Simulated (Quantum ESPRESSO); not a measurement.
Crystal: PtS.

```
Pt S
1.0
     3.52876    0.00000    0.00000
    -1.76438    3.05600    0.00000
     0.00000    0.00000    3.44390
Pt S
1 1
Cartesian
  0.0000 0.0000 0.0000
  1.7644 1.0187 1.7219
```

The cell comes from a database or a generator and needn't be the stable form of this composition.

```yaml
Program: Quantum ESPRESSO 7.5
Task: single point
Functional: PBE
Potentials_or_basis: SSSP 1.3 efficiency PBE
Cutoff: 748 eV
Density_cutoff: 5987 eV
k_mesh: 9 × 9 × 8
Occupations: fermi-dirac, width 0.05 eV
Spin: no spin polarisation
```

On this cell: pressure -11.9 GPa; largest force under 0.003 eV/Å; band gap on the k mesh none (metal or under the smearing width).

The same run follows on a disturbed copy (atoms moved at random, drawn with an rms of 0.05 Å):

```
CELL_PARAMETERS angstrom
3.52876 0.00000 0.00000
-1.76438 3.05600 0.00000
0.00000 0.00000 3.44390
ATOMIC_POSITIONS crystal
Pt 0.00954 0.00370 0.98464
S 0.64947 0.32891 0.50612
```

Question: What does the disturbed cell give?

Answer: The energy (extrapolated to zero smearing) moves by -12.9 meV/atom; pressure -11.7 GPa; largest force 0.418 eV/Å; band gap on the k mesh none (metal or under the smearing width).

Forces in eV/Å, atoms in the order of the input:
```
Pt   0.339  0.122 -0.211
S   -0.339 -0.122  0.211
```

Stress tensor (GPa, compression positive):
```
-10.44  -1.55  -0.35
 -1.55  -9.73  -0.16
 -0.35  -0.16 -14.89
```

The energy falls, though the first cell shows no forces: that form is unstable against this distortion, unless noise or another electronic state is at work.

Time and hardware: of two timed runs behind this (PBE single point; inputs of 2 atoms), the shorter took 33 s of wall time and the longer 1.9 min, on one thread of Arm Neoverse V1. Launch command: `OMP_NUM_THREADS=1 pw.x -in pw.in > pw.out`. The hosts were shared with other jobs.
